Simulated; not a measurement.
## LaZn₄, a cell with a point defect

```
La Zn
1.0
     5.54369    0.08578    0.03257
    -2.69755    4.74091   -0.00195
     0.02537    0.01289    4.20863
La Zn
1 4
Cartesian
  5.4515 0.1600 4.1603
  3.0420 1.6278 0.0327
  2.9076 0.1346 2.2455
  1.6248 2.4905 2.2684
  -1.2792 2.4561 2.1741
```

Method: r2SCAN, no spin polarisation; PAW, plane waves to 500 eV, 4×4×4 (shifted by 0.5, 0, 0 steps) mesh, cold occupations (width 0.1433 eV), atoms fixed.

What is the formation energy?

-0.11 eV an atom against the elements' usual phases (free molecules for gases, crystals otherwise, with no correction for O₂ or N₂), so it is bound against them; other compounds may still compete. Relaxing would lower it.

Is there a gap?

It is a metal, with about 4.3 states/eV a cell as the mean within 0.25 eV of the Fermi level.

Where is the largest force?

The largest is on La1: 1.80 eV/Å, components (1.69, -0.49, 0.34). It makes 160° with the line to a nearest neighbour, Zn2 at 2.81 Å, pointing away from it.

Describe some of the short contacts.

Zn–Zn at 2.51 Å: least valence density 0.30 e/Å³ and ELF 0.33 there. La–Zn at 2.81 Å: least valence density 0.26 e/Å³ and ELF 0.20 there. Both are smooth PAW fields, read partly inside the augmentation spheres.

Origin: a cell with a point defect, so it need not be a known compound. Caveats: the k mesh is coarse if the cell is a metal; atoms or cell far from equilibrium; f levels without a U or exact exchange are poorly placed.

The run behind this (5 atoms in its input) took 8.3 s (wall time) on 2 threads (processor not recorded). The program was a development build.
